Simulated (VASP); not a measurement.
Set up this calculation in VASP 6.6.1, as the native input.

```yaml
Task: single point
Functional: RPBE
Dispersion: D3(BJ)
Potentials_or_basis: VASP PAW PBE potentials, release 64 (S, H)
Cutoff: 400 eV
k_mesh: 1 × 1 × 1
Occupations: gaussian, width 0.01 eV
Spin: no spin polarisation
Further_INCAR_settings: ALGO = Normal; EDIFF = 1e-06; NBANDS = 11; ISYM = 0
```

The structure of SH2 lies in POSCAR:

```
H2S                                     
1.0
   12.3255669104      0.0000000000      0.0000000000
    0.0000000000     12.8255669104      0.0000000000
    0.0000000000      0.0000000000     13.3255669104
  S               H             
     1     2
Selective dynamics
Direct
     0.5240426748000004    0.5082814983000006    0.4599902109999974   F   F   F
     0.5102518241443816    0.4295442893623183    0.5260118629981948   T   T   T
     0.4639902196582149    0.5735585309096710    0.5168398112758340   T   T   T
```

These files were run (other wordings do the same):

INCAR

```
SYSTEM = H2S
PREC = Accurate
ENCUT = 400
EDIFF = 1E-6
ISMEAR = 0
SIGMA = 0.01
LREAL = .False.
LASPH = .True.
NELM = 60
ALGO = Normal
ISIF = 2
LWAVE = .False.
LCHARG = .False.
GGA = RP
IVDW = 12
NBANDS = 11
ISYM = 0
```

KPOINTS

```
Automatic mesh
0
Gamma
  1 1 1
  0 0 0
```

Potentials or basis: VASP PAW PBE potentials, release 64 (S, H).

The run is started by

```console
$ cat potpaw_PBE.64/S/POTCAR potpaw_PBE.64/H/POTCAR > POTCAR
$ mpirun -np 1 vasp_gam > vasp.out
```

It gave:

* Largest force: 0.006 eV/Å
* Gap between the frontier levels: 5.29 eV
* Dispersion energy per atom: -0.050 eV

Caveat: the PAW data sets were made with another functional, which shifts forces and pressure a little.

Run time: 74 s on 1 thread of Intel(R) Xeon(R) Platinum 8488C (Sapphire Rapids) (shared host), peak memory 0.96 GiB.
